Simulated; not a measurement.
**YSb under several functionals and dispersion corrections (calculated)**

Starting cell:

```xyz
2
Lattice="0.0000 3.0950 3.0950 3.0950 0.0000 3.0950 3.0950 3.0950 0.0000" Properties=species:S:1:pos:R:3 pbc="T T T"
Y     3.0950    3.0950    3.0950
Sb    0.0000    0.0000    0.0000
```

Plane waves and PAW, scalar-relativistic (no spin–orbit coupling), 6×6×6 k-mesh. No spin polarisation. In the setting of the table the starting cell (space group Fm-3m) has 4.377 × 4.377 × 4.377 Å, angles 60.0 / 60.0 / 60.0°. Each functional was followed to zero pressure by scaling the cell, shape and atoms held, then fitted over four more volumes within ±4 % of it.

(1) What cell, stiffness and gap does each give?

Answers

(1) 
```csv
functional,V0 (Å³/atom),cell,B0 (GPa),B′ from the pressures,gap on the mesh,cutoff (eV)
RPBE,30.77,"4.432 × 4.432 × 4.432 Å, angles 60.0 / 60.0 / 60.0°",57,3.8,zero (metallic on this mesh),420
PBEsol + D3(BJ),27.45,"4.267 × 4.267 × 4.267 Å, angles 60.0 / 60.0 / 60.0°",71,5.0,zero (metallic on this mesh),420
PBE + D4,28.91,"4.340 × 4.340 × 4.340 Å, angles 60.0 / 60.0 / 60.0°",61,–,zero (metallic on this mesh),420
RPBE + D4,28.85,"4.337 × 4.337 × 4.337 Å, angles 60.0 / 60.0 / 60.0°",61,2.9,zero (metallic on this mesh),420
BLYP + D3(BJ),28.65,"4.327 × 4.327 × 4.327 Å, angles 60.0 / 60.0 / 60.0°",67,3.6,zero (metallic on this mesh),420
```

The volumes span 12.1 %, from PBEsol + D3(BJ) to RPBE, and the stiffness falls as the cell grows. B′ is left blank where a third-order fit to these five points leaves it in doubt. Adding D4 to RPBE pulls the cell in by 6.2 %.

Points behind the fit for BLYP + D3(BJ):

| V (Å³/atom) | E − Emin (meV/atom) | P (GPa) |
| --- | --- | --- |
| 27.501 | 10.29 | 2.90 |
| 28.074 | 2.51 | 1.38 |
| 28.647 | 0.00 | -0.01 |
| 29.220 | 2.32 | -1.28 |
| 29.793 | 8.98 | -2.43 |

Cost: 30 of the runs behind this (inputs of 2 atoms) took 0.36 to 0.44 s of wall time each (median 0.41 s), on 4 threads of Arm Neoverse V2. Launch command: `dft run input.yaml --threads 4 --pin off --max-ram 8192MiB --backend cpu --events-out ev --progress --plain --runs-dir out`. The hosts were shared with other jobs. The program was a development build.
